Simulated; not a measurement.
Computed with DFT PBE, scalar-relativistic, plane waves, PAW. All cells share a 420 eV cutoff and Γ-centred k meshes spaced at most about 0.3 Å⁻¹ (about 0.25 or finer for metals, 2π included). No spin polarisation.

Temperature and zero-point effects are left out.

Question: Order these relaxed structures of TiAl2N3 by energy, lowest first, with the energy over the lowest of them.
A.

```
Ti Al N
1.0
     3.15048    0.00000    0.00000
    -1.57524    2.72840    0.00000
     0.00000    0.00000    7.82711
Ti Al N
1 2 3
Cartesian
  0.0000 0.0000 2.5823
  0.0000 1.8189 7.8033
  1.5752 0.9095 5.2787
  0.0000 0.0000 0.5521
  1.5752 0.9095 3.3444
  0.0000 1.8189 5.8774
```

B.

```
Ti Al N
1.0
    -1.45767    1.45767    6.30824
     1.45767   -1.45767    6.30824
     1.45767    1.45767   -6.30824
Ti Al N
1 2 3
Direct
  0.00000 0.00000 0.00000
  0.66872 0.66872 0.00000
  0.33128 0.33128 0.00000
  0.50000 0.50000 0.00000
  0.82881 0.82881 0.00000
  0.17119 0.17119 0.00000
```

Answer: A (0 meV/atom), B (21 meV/atom). Forms: A P3m1; B I4/mmm. Counting N atoms around Al and Ti (those within 1.25 times the shortest such distance or 1.15 times the sum of covalent radii): A has Ti 4, Al 4; B has Ti 6, Al 6. Both come from invented guesses. Shaken at random and relaxed again, A came back. The lowest form computed isn't among them: it has Ti and Al ordered on rock salt sites, space group P-3m1 (No. 164), 8.9 Å³/atom and lies 21 meV/atom below the best shown.

The k mesh leaves some 4 meV/atom of noise in the energy of each metallic cell. Cells without such a test can be saddle points. Some types were kept out of the candidates beforehand, so the set may lack a known form.
